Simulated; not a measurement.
Zincblende LaN, relaxed with r2SCAN. It is cubic, F-43m (No. 216); a = 5.605 Å in the conventional setting, 22.01 Å³ an atom. La has 4 N at 2.43 Å; N has 4 La at 2.43 Å.

The axes x, y and z are those of this cell:
```
La N
1.0
     0.00000    2.80238    2.80238
     2.80238    0.00000    2.80238
     2.80238    2.80238    0.00000
La N
1 1
Direct
  0.00000 0.00000 0.00000
  0.25000 0.25000 0.25000
```

Unstrained: The PBE gap is indirect, 1.172 eV (X to Γ), below the direct gap of 2.256 eV at X. The r2SCAN gap is indirect, 1.510 eV (X to Γ), below the direct gap of 2.509 eV at X. The HSE06 gap is indirect, 2.170 eV (X to Γ), below the direct gap of 3.196 eV at X. Meshes: PBE 8×8×8, r2SCAN 8×8×8, HSE06 6×6×6. Strains are changes of length per length. After each strain the atoms were relaxed again with r2SCAN within the symmetry that the strain leaves, so tilts or polar shifts that break it weren't tested; points keep the names that they have in the unstrained zone. Simulation only: spin-unpolarised, and no claim that this is the phase found in nature.

Problem. One strain changed the r2SCAN stress by xx -4.27, yy -4.27, zz -4.27, xy -1.17, xz -1.17, yz -1.17 GPa (compression positive) and the gap by -0.031 eV (PBE), -0.036 eV (r2SCAN), -0.059 eV (HSE06). Which kind of strain was it, and roughly how large?

Solution. Uniaxial +5.38 % along [111], other directions held. The pattern of the stress gives the kind; the size needs the stiffness, so it is an estimate.

Problem. Estimate what uniaxial -0.87 % along x, other directions held does to the gap.

Solution. PBE: the gap goes from 1.172 to 1.171 eV (-0.001 eV). r2SCAN: the gap goes from 1.510 to 1.510 eV (0.000 eV). HSE06: the gap goes from 2.170 to 2.170 eV (0.000 eV). The r2SCAN energy rises by 0.5 meV an atom.

Problem. For epitaxial -0.65 % in the xy plane, how far does the free direction move, and what happens to the gap?

Solution. The normal strain at zero normal stress is +1.05 %, 1.62 of the in-plane strain with the sign turned. PBE: the gap goes from 1.172 to 1.157 eV (-0.015 eV). r2SCAN: the gap goes from 1.510 to 1.495 eV (-0.015 eV). HSE06: the gap goes from 2.170 to 2.155 eV (-0.015 eV).

Spin-orbit coupling is left out.

The meshes of the hybrids are coarse, so their gaps aren't converged to the digits shown.

Run times: 15 timed runs behind this (inputs of 2 atoms) took 1.9 to 85 s of wall time each (median 5.8 s), on 2 to 4 threads of Arm Neoverse V1 (where recorded). For example: PBE band structure, 1.9 s on 2 threads; PBE single point (3 runs), 2.3 to 2.6 s each on 4 threads; r2SCAN single point (4 runs), 3.5 to 6 s each on 2 to 4 threads; PBE relaxation, 5.8 s on 2 threads; r2SCAN relaxation, 8.4 s on 2 threads; HSE06 single point (4 runs), 75 to 85 s each on 2 to 4 threads. Each time covers all that its run computed. Some hosts were shared with other jobs. The program was a development build.
